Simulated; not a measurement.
Computed with DFT PBE, scalar-relativistic, plane waves, PAW. Settings: cutoff 420 eV, Γ-centred meshes spaced at most about 0.3 Å⁻¹, and about 0.25 Å⁻¹ or finer for metals (2π included), Gaussian smearing. No spin polarisation.

All energies are static (0 K, no zero-point motion).

Two forms of BeCd3S2 were relaxed alike.

A.

```
Be Cd S
1.0
     6.82065    0.00000    0.00000
    -3.41033    5.90686    0.00000
     0.00000    0.00000    3.75731
Be Cd S
1 3 2
Direct
  0.00000 0.00000 0.00000
  0.00000 0.50000 0.50000
  0.50000 0.50000 0.50000
  0.50000 0.00000 0.50000
  0.66667 0.33333 0.00000
  0.33333 0.66667 0.00000
```

B.

```
Be Cd S
1.0
     3.74679    0.00000    0.00000
     0.00000    3.74679    0.00000
     0.00000    0.00000    9.02028
Be Cd S
1 3 2
Direct
  0.50000 0.50000 0.00000
  0.50000 0.00000 0.35971
  0.00000 0.50000 0.64029
  0.00000 0.00000 0.00000
  0.50000 0.00000 0.66874
  0.00000 0.50000 0.33126
```

Problem. Which would you expect to be lower, and how large is the difference?

Solution. B is lower, by 0.37 eV/atom. A has space group P6/mmm (No. 191), 25.2 Å³/atom and no gap on its mesh; B has space group P-4m2 (No. 115), 21.1 Å³/atom and no gap. Counting S atoms around Be and Cd (those within 1.25 times the shortest such distance or 1.15 times the sum of covalent radii, 1.27 where that leaves under three; the shortest distance is added where it exceeds 1.18 times the sum of covalent radii; a slash parts the counts of unlike sites), A has Be 6 from 3.9 Å, Cd 4 and B has Be 4 from 3.5 Å, Cd 4 from 3.5 Å/5. The denser one is the lower, and pressure would at first widen the difference. Even the lower one lies +0.05 eV/atom against the reference forms of the elements (uncorrected), so neither is stable at this level. Both come from invented guesses. The lowest form computed isn't among them: it has space group P-4m2 (No. 115), 26.6 Å³/atom and lies 134 meV/atom below the best shown.

Cells relaxed within their symmetry can be saddle points. Some types were kept out of the candidates beforehand, so the set may lack a known form.
